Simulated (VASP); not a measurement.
# Fe: convergence, energy difference of two geometries

Fe, Im-3m (no. 229), 1 atom in the cell. R2SCAN, energy difference of two geometries; PAW potentials Fe (PBE set). VASP 6.6.1.

Wanted: energy difference within 2.5 meV/atom.

What the run is for: energy difference; Second geometry: volume scaled by 1.06.

Caution: the series after EDIFF ran at its loose choice, so their scatter is partly unfinished convergence.

The series start from Plane-wave cutoff (eV): 350; Smearing width (eV): 0.1; k-point mesh: 18 × 18 × 18; Precision mode (PREC): Accurate; Electronic threshold (eV): 1e-6; Aspherical gradient terms in the spheres (LASPH): yes; Electronic algorithm: ALGO=Normal. Each series keeps the choices made before it, and each single choice may use up half of a tolerance. Times cover all steps of a run.

## Plane-wave cutoff (eV)

| Plane-wave cutoff (eV) | Energy difference (meV/atom) | Time (s) |
|---|---|---|
| 220 | 41.3 | 9.9 |
| 270 | 39.4 | 12 |
| 310 | 37.9 | 13 |
| 350 | 38.7 | 15 |
| 400 | 38.0 | 21 |
| 470 | 38.3 | 28 |
| 570 | 38.2 | 31 |
| 710 (reference) | 38.0 | 32 |

Chosen: 310, the loosest value from which every tighter one stays within half of the tolerance.

## Smearing width (eV)

| Smearing width (eV) | Energy difference (meV/atom) | Time (s) |
|---|---|---|
| 0.4 | 38.2 | 13 |
| 0.3 | 38.2 | 13 |
| 0.2 | 38.2 | 12 |
| 0.15 | 38.2 | 13 |
| 0.1 | 37.9 | 13 |
| 0.05 (reference) | 37.7 | 13 |

Chosen: 0.4.

These runs use the 18 × 18 × 18 mesh, and narrower widths need denser meshes.

## k-point mesh

| k-point mesh | Energy difference (meV/atom) | Time (s) |
|---|---|---|
| 6 × 6 × 6 | 31.8 | 8.5 |
| 7 × 7 × 7 | 30.2 | 9.1 |
| 9 × 9 × 9 | 46.0 | 8.9 |
| 11 × 11 × 11 | 46.5 | 9.2 |
| 14 × 14 × 14 | 33.2 | 11 |
| 18 × 18 × 18 | 38.2 | 13 |
| 21 × 21 × 21 | 34.9 | 15 |
| 25 × 25 × 25 (reference) | 36.4 | 22 |

Chosen: 25 × 25 × 25; the next looser run is off by more than half of the tolerance, so convergence isn't shown beyond this value.

## Precision mode (PREC)

| Precision mode (PREC) | Energy difference (meV/atom) | Time (s) |
|---|---|---|
| SingleN | 40.9 | 13 |
| Normal | 38.0 | 13 |
| Accurate (reference) | 36.4 | 22 |

Chosen: Accurate; the one before it in the list is off by more than half of the tolerance.

## Electronic threshold (eV)

| Electronic threshold (eV) | Energy difference (meV/atom) | Time (s) |
|---|---|---|
| 0.001 | 36.4 | 15 |
| 0.0001 | 36.4 | 16 |
| 1e-5 | 36.4 | 17 |
| 1e-6 | 36.4 | 22 |
| 1e-7 (reference) | 36.4 | 21 |

Chosen: 0.001.

## Aspherical gradient terms in the spheres (LASPH)

| Aspherical gradient terms in the spheres (LASPH) | Energy difference (meV/atom) | Time (s) |
|---|---|---|
| no | 35.0 | 11 |
| yes (reference) | 36.4 | 15 |

Chosen: yes; the one before it in the list is off by more than half of the tolerance.

## Electronic algorithm

| Electronic algorithm | Energy difference (meV/atom) | Time (s) |
|---|---|---|
| ALGO=Normal | 36.4 | 15 |
| ALGO=Fast | 36.8 | 16 |
| ALGO=VeryFast | 36.4 | 23 |
| ALGO=All ISEARCH=1 | crashed | 51 |
| ALGO=All ISEARCH=0 | crashed | 50 |
| ALGO=Damped TIME=0.4 | crashed | 38 |
| ALGO=Damped TIME=0.1 | crashed | 44 |

Chosen: ALGO=Normal; no other choice that stays within half of the tolerance saves 30 % of the time.

## All choices together

| Input | Energy difference (meV/atom) | Time (s) |
|---|---|---|
| the program's defaults (naive) | 24.7 | 1.8 |
| chosen settings | 36.4 | 15 |
| reference settings throughout | 36.4 | 62 |

The chosen settings stay within the tolerance of the reference run, but the reference itself isn't shown to be converged in: k-point mesh.

## The input

INCAR:
```
SYSTEM = Fe
ALGO = Normal ; EDIFF = 0.001
ENCUT = 310 ; GGA_COMPAT = .False.
ISIF = 2 ; ISMEAR = 1
ISPIN = 2 ; KPAR = 8
LASPH = .True. ; LCHARG = .False.
LMAXMIX = 4 ; LMIXTAU = .True.
LORBIT = 11 ; LREAL = .False.
LWAVE = .False. ; MAGMOM = 3
METAGGA = R2SCAN ; NELM = 200
PREC = Accurate ; SIGMA = 0.4
```

KPOINTS:
```
Automatic mesh
0
Gamma
  25 25 25
  0 0 0
```

POSCAR.step1:
```
Fe
1.0
   -1.4430000000      1.4430000000      1.4430000000
    1.4430000000     -1.4430000000      1.4430000000
    1.4430000000      1.4430000000     -1.4430000000
Fe
1
Direct
    0.0000000000      0.0000000000      0.0000000000
```

POSCAR.step2:
```
Fe
1.0
   -1.4713013028      1.4713013028      1.4713013028
    1.4713013028     -1.4713013028      1.4713013028
    1.4713013028      1.4713013028     -1.4713013028
Fe
1
Direct
    0.0000000000      0.0000000000      0.0000000000
```

Commands (each step's output is kept before the next begins):
```
cat potpaw_PBE.64/Fe/POTCAR > POTCAR
cp POSCAR.step1 POSCAR
mpirun -np 8 vasp_std > vasp.out
cp POSCAR.step2 POSCAR
mpirun -np 8 vasp_std > vasp.out
```

The chosen input took VASP 6.6.1 15 s on 8 cores (Intel Xeon 6975P-C (Granite Rapids)), a shared host.

## An input that fails: too few electronic steps

The electronic loop stops at its limit of 7 steps.

Changes against the starting input:
```
- NELM = 200
+ NELM = 7
```
